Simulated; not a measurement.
An ordered 4-atom cell of NaYSe₂ on the rocksalt lattice (R-3m), relaxed with r2SCAN. The symmetry is R-3m (No. 166, trigonal); a = 4.133 Å, c = 20.774 Å in the conventional setting, 25.61 Å³ an atom. Na is surrounded by 6 Se at 3.03 Å; Y is surrounded by 6 Se at 2.87 Å; Se is surrounded by 3 Y at 2.87 Å and 3 Na at 3.03 Å.

The axes x, y and z are those of this cell:
```xyz
4
Lattice="2.0665 1.1931 6.9248 -2.0665 1.1931 6.9248 0.0000 -2.3862 6.9248" Properties=species:S:1:pos:R:3 pbc="T T T"
Na    2.0665    1.1931    6.9248
Y     0.0000    0.0000   10.3872
Se    0.0000    0.0000    5.0630
Se    0.0000    0.0000   15.7114
```

Unstrained: The PBE gap is indirect, 1.864 eV (Γ to F), below the direct gap of 2.787 eV at F. With r2SCAN the valence top lies at Γ and the conduction bottom at F, 2.290 eV higher; the smallest vertical gap, at F, is 3.234 eV. Meshes: PBE 8×8×8, r2SCAN 8×8×8. Strains are changes of length per length, and xy shears are angles. After each strain the atoms were relaxed again with r2SCAN within the symmetry that the strain leaves, so tilts or polar shifts that break it weren't tested; points keep the names that they have in the unstrained zone. The cell comes from a prototype generator: it can be a known phase or a hypothetical one. Spin polarisation is off.

**Question.** Estimate what epitaxial -2.5 % in the xy plane, free normal strain +1.76 % does to the gap.

**Answer.** PBE: the gap goes from 1.864 to 1.636 eV (-0.228 eV); with r2SCAN the top three valence levels at Γ, grouped 2+1 from the top over 147 meV, become 2+1 over 425 meV. r2SCAN: the gap goes from 2.290 to 2.057 eV (-0.233 eV). The r2SCAN energy rises by 10.5 meV an atom.

**Question.** Apply xy shear, engineering strain (angle) -0.5 %. How far does the gap move, against the unstrained cell?

**Answer.** PBE: the gap goes from 1.864 to 1.850 eV (-0.014 eV); with r2SCAN the top three valence levels at Γ, grouped 2+1 from the top over 147 meV, become 1+1+1 over 158 meV. r2SCAN: the gap goes from 2.290 to 2.276 eV (-0.014 eV). The r2SCAN energy rises by 0.1 meV an atom.

**Question.** Estimate what uniaxial +0.5 % along x, other directions held does to the gap.

**Answer.** PBE: the gap goes from 1.864 to 1.872 eV (+0.008 eV); with r2SCAN the top three valence levels at Γ, grouped 2+1 from the top over 147 meV, become 1+1+1 over 142 meV. r2SCAN: the gap goes from 2.290 to 2.298 eV (+0.008 eV). The r2SCAN energy rises by 0.2 meV an atom.

**Question.** Apply uniaxial -2.5 % along z, other directions held. How far does the gap move, against the unstrained cell?

**Answer.** PBE: the gap goes from 1.864 to 1.863 eV (-0.001 eV); with r2SCAN the top three valence levels at Γ, grouped 2+1 from the top over 147 meV, become 2+1 over 10 meV. r2SCAN: the gap goes from 2.290 to 2.291 eV (+0.001 eV). The r2SCAN energy rises by 3.1 meV an atom.

Spin-orbit coupling is left out.

The splittings at Γ are without spin-orbit coupling, which regroups them where it is of like size or larger.

Wall times with 4 atoms in the input: PBE single point (5 runs), 12 to 42 s each; r2SCAN single point (5 runs), 31 s to 1.9 min each. They ran on 2 threads (processor not recorded). This isn't a like-for-like benchmark. The program was a development build.
